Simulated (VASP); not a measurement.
Runs of VASP 6.6.1 on Nb. The cell holds a slab with vacuum, 9 atoms: a = 3.310 Å, b = 2.867 Å, c = 33.724 Å, α = 90.00°, β = 90.00°, γ = 54.74°. The cell was built by a generator and needn't be a form met in nature.

| task | level | potentials or basis | cell | gap on the mesh (eV) | largest force (eV/Å) |
| --- | --- | --- | --- | --- | --- |
| work function | LDA | VASP PAW LDA potentials, release 64 (Nb_sv) | as given | none | 0.49 |
| work function | PBE | VASP PAW PBE potentials, release 64 (Nb_sv) | as given | none | 0.02 |
| work function | PBEsol | VASP PAW PBE potentials, release 64 (Nb_sv) | as given | none | (a) |
| relaxation of the atoms | PBE | VASP PAW PBE potentials, release 64 (Nb_sv) | atoms relaxed | none | 0.02 |

Alike in all rows: no spin polarisation; k mesh 12 × 12 × 1; cutoff (eV) 520; smearing methfessel-paxton 0.1 eV.

Problem. Fill in the values left out.

Solution. (a) 0.30.

Caveats: the PAW data sets were made with another functional, which shifts forces and pressure a little (some runs).

A k mesh can miss the band edges, and the runs leave out spin-orbit coupling on Nb.

A gap of «none» marks a metal or a gap under the smearing width.

Not every run made on this cell is shown here.

Time and hardware: 4 timed runs behind this needed 5.2 to 30 min of wall time each, on 8 MPI ranks of AMD EPYC 9R45 (Zen 5). Among them: PBE relaxation, 30 min. Launch command: `mpirun -np 8 vasp_std > vasp.out`. The hosts were shared with other jobs, which can slow a run.
